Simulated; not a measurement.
LaP: energy above given cell and pressure against volume ratio

All results are calculated. Plane-wave density functional theory, PAW datasets, Gaussian smearing 0.05 eV: equation of state, the given zero-pressure cell scaled in volume with shape and atoms relaxed.

The cell before it is scaled or strained (space group Fm-3m, No. 225):
```
CELL_PARAMETERS angstrom
0.00000 3.05100 3.05100
3.05100 0.00000 3.05100
3.05100 3.05100 0.00000
ATOMIC_POSITIONS crystal
La 0.50000 0.50000 0.50000
P 0.00000 0.00000 0.00000
```

Settings of every row: functional RPBE; exact exchange fraction 0; fraction rule fixed; exchange screening 0 Å⁻¹; dispersion none; spin treatment none; moment partition spheres; spin axis none; wave cutoff 420 eV; k mesh 8x8x8.

Atom hubbard u: 0 on all atoms.

Limits: no spin-orbit coupling, which matters for these elements.

```
row  volume ratio  V (Å³/atom)  energy above given cell (meV per atom)  pressure (GPa)
  1          0.96       27.264                                   10.15            2.99
  2          0.98       27.832                                       ?               ?
  3             1         28.4                                       0           -0.01
  4          1.02       28.968                                    2.33           -1.29
  5          1.04       29.536                                    8.97           -2.45
```

Question: what energy above given cell and pressure should row 2 give?

Worked fit of energy above given cell. Take u = (V_r/V)^(2/3) − 1 with V_r = 28.684 Å³ an atom, which is twice the finite (Eulerian) strain; such expansions in the strain, on which the Birch-Murnaghan equation of state is built, carry the rest volume and the bulk modulus. The shown rows have u = 0.03443, 0.00666, -0.00655, -0.01932. Least squares give energy above given cell = 0.598 − 177.86 × u + 13223.7 × u² meV per atom; a straight line predicts inner rows, each left out in turn, worse (root mean square 5.8 against 0.0003 meV per atom). All shown rows lie on it to the printed digit. Its lowest point lies at u = 0.0067, or V = 28.4 Å³ an atom, and the curvature there gives the bulk modulus with shape and atoms relaxed, B = (4/9)(1 + u)² E″(u)/V = 67.2 GPa. The withheld row has u = 0.02031, so the fit gives 0.598 − 177.86 × (0.02031) + 13223.7 × (0.02031)² = 2.44 meV per atom.

The calculation gave 2.42 meV per atom. The fit lies 0.02 meV per atom (0.2 % of the column's range) above it; its largest miss of a shown row is 0.00 meV per atom.

Worked fit of pressure. Take u = (V_r/V)^(2/3) − 1 with V_r = 28.684 Å³ an atom, which is twice the finite (Eulerian) strain; such expansions in the strain, on which the Birch-Murnaghan equation of state is built, carry the rest volume and the bulk modulus. The shown rows have u = 0.03443, 0.00666, -0.00655, -0.01932. Least squares give pressure = −0.667 + 97.25 × u + 260.2 × u² GPa; a straight line predicts inner rows, each left out in turn, worse (root mean square 0.12 against 0.006 GPa). All shown rows lie on it to the printed digit. The pressure vanishes at u = 0.0067, or V = 28.4 Å³ an atom, and there the bulk modulus with shape and atoms relaxed is B = −V dP/dV = (2/3)(1 + u) dP/du = 67.6 GPa. The withheld row has u = 0.02031, so the fit gives −0.667 + 97.25 × (0.02031) + 260.2 × (0.02031)² = 1.42 GPa.

The calculation gave 1.41 GPa. The fit lies 0.01 GPa (0.18 % of the column's range) above it, one unit of the last digit.

Cost: 5 of the runs behind this (RPBE single point; inputs of 2 atoms) needed 0.61 to 0.64 s of wall time each (median 0.63 s), on 4 threads of Arm Neoverse V1. Launch command: `dft run input.yaml --threads 4 --pin off --max-ram 6144MiB --backend cpu --events-out ev --progress --plain --runs-dir out`. The hosts were shared with other jobs. The program was a development build.
